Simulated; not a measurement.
The elements of this relaxed trial crystal are hidden behind letters.

```
lattice vectors (Å)
   4.2697    0.0000    0.0000
   0.0000    4.2697    0.0000
   0.0000    0.0000   12.1620
fractional positions
X 0.5000 0.5000 0.5000
Z 0.0000 0.0000 0.7402
Z 0.0000 0.0000 0.2598
Z 0.5000 0.5000 0.0000
Q 0.5000 0.0000 0.6091
Q 0.0000 0.5000 0.3909
Q 0.5000 0.0000 0.1300
Q 0.0000 0.5000 0.8700
```

Theory: DFT PBE, scalar-relativistic, plane waves, PAW. Cutoff 420 eV, Γ-centred 6×6×4 mesh (8-atom cell), Gaussian smearing of 0.02 eV, no spin polarisation.

- Space group: P-4m2 (No. 115)
- Conventional cell: a = 4.270 Å, c = 12.162 Å
- Volume per atom: 27.71 Å³
- Density: 5.36 g/cm³
- Energy over the elements: −0.422 eV/atom
- Gap on the 6×6×4 mesh of the 8-atom cell: 1.51 eV

Energies are uncorrected and count from the elements' standard states at the same level.

**Question.** X is an s-block element of period 2, Z is a d-block element of period 4 and Q is a p-block element of period 5. Which elements are they?

**Answer.** X = Be, Z = Zn, Q = Te, so the formula is BeZn3Te4. Density times volume gives a mean mass of 5.36 × 27.71/1.6605 = 89.4 u per atom, and this set has 89.4 u. Around Be lie 4 Te at 2.51 Å; around Zn on a site of symmetry 2mm lie 4 Te at 2.66 Å; Te on its first site is surrounded by 2 Be at 2.51 Å and 2 Zn at 2.66 Å; 2 more sites not described. Other sets within the hints have nearly the same mass, so mass alone doesn't settle it; this one was computed.

These runs have no spin–orbit coupling, which can matter for Te. Kohn–Sham gaps at this level usually fall short of measured ones. The missing spin–orbit coupling can work the other way here. A later test with randomly moved atoms came back to the same energy, though modes that don't fit the test's cell weren't probed.

Wall-clock times with 8 atoms in the input, where recorded: PBE single point, 11 s; PBE cell relaxation (2 runs), 68 s to 3.1 min each. They ran on one thread of Arm Neoverse V2. Launch command: `dft run input.yaml --threads 1 --pin off --max-ram 2560MiB --backend cpu --events-out ev --progress --plain --runs-dir out`. The times give a sense of scale, and aren't a controlled comparison. The hosts were shared, and the program was a development build.
